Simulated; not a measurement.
Theory: DFT PBE, scalar-relativistic, plane waves, PAW. Settings: cutoff 420 eV, Γ-centred meshes spaced at most about 0.3 Å⁻¹, and about 0.25 Å⁻¹ or finer for metals (2π included), Gaussian smearing. No spin polarisation.

Each guess is relaxed in cell and atoms at zero pressure, on a coarse mesh first where it starts far from rest and then on a converged one. The steps can't lower the symmetry of the start, but it can rise. Energies are static (0 K, no zero-point motion).

Two unrelaxed guesses for La2F3:

Guess 1.

```cif
data_structure
_symmetry_space_group_name_H-M 'I4/mmm'
_symmetry_Int_Tables_number 139
_cell_length_a 3.5710
_cell_length_b 3.5710
_cell_length_c 15.1794
_cell_angle_alpha 90.000
_cell_angle_beta 90.000
_cell_angle_gamma 90.000
_cell_volume 193.57
loop_
_atom_site_label
_atom_site_type_symbol
_atom_site_symmetry_multiplicity
_atom_site_Wyckoff_symbol
_atom_site_fract_x
_atom_site_fract_y
_atom_site_fract_z
_atom_site_occupancy
La1 La 4 e 0.50000 0.50000 0.38905 1
F1 F 2 b 0.50000 0.50000 0.00000 1
F2 F 4 e 0.00000 0.00000 0.30556 1
```

Guess 2.

```cif
data_structure
_symmetry_space_group_name_H-M 'P6/mmm'
_symmetry_Int_Tables_number 191
_cell_length_a 4.3586
_cell_length_b 4.3586
_cell_length_c 6.2428
_cell_angle_alpha 90.000
_cell_angle_beta 90.000
_cell_angle_gamma 120.000
_cell_volume 102.71
loop_
_atom_site_label
_atom_site_type_symbol
_atom_site_symmetry_multiplicity
_atom_site_Wyckoff_symbol
_atom_site_fract_x
_atom_site_fract_y
_atom_site_fract_z
_atom_site_occupancy
La1 La 1 b 0.00000 0.00000 0.50000 1
La2 La 1 a 0.00000 0.00000 0.00000 1
F1 F 3 f 0.50000 0.00000 0.00000 1
```

Problem. Where do they end, and which end is lower?

Solution. Guess 1 ends lower, by 0.56 eV/atom. Guess 1: I4/mmm at 19.4 Å³/atom → I4/mmm at 16.7 Å³/atom; Guess 2: P6/mmm at 20.5 Å³/atom → P6/mmm at 31.5 Å³/atom. Counting F atoms around La (those within 1.25 times the shortest such distance or 1.15 times the sum of covalent radii, 1.27 where that leaves under three; a plus sign parts nearer from farther groups; the shortest distance is added where it exceeds 1.18 times the sum of covalent radii; a slash parts the counts of unlike sites), the end of guess 1 has La 9 and the end of guess 2 has La 6/12+12 from 4.7 Å. End of guess 1. Conventional cell: a = 3.401 Å, c = 14.479 Å. Around La lie 5 F at 2.64–2.74 Å, 4 F at 2.95 Å and 5 La at 3.40–3.41 Å; F on a site of symmetry 4/mmm is surrounded by 2 F at 2.79 Å, 8 La at 2.95 Å and 4 F at 3.40 Å; around F on a site of symmetry 4mm lie 5 La at 2.64–2.74 Å, 5 F at 2.79–2.92 Å and 4 F at 3.40 Å. End of guess 2. Conventional cell: a = 4.775 Å, c = 7.986 Å. Around La on its first site lie 2 La at 3.99 Å; La on its second site has 6 F at 2.39 Å and 2 La at 3.99 Å; around F lie 2 La at 2.39 Å and 4 F at 2.39 Å.

Ends held by symmetry can be saddle points. Neither end is the lowest form computed: that has the La2O3 (A sesquioxide) type, space group P-3m1 (No. 164) and lies 234 meV/atom below the better end. In I4/mmm, P6/mmm an odd number of electrons in the primitive cell allows no gap without spin; a larger cell or a magnetic state could open one. A magnetic state wasn't ruled out in cells without spin, among them I4/mmm, P6/mmm. Some types were kept out of the candidates beforehand, so the set may lack a known form.
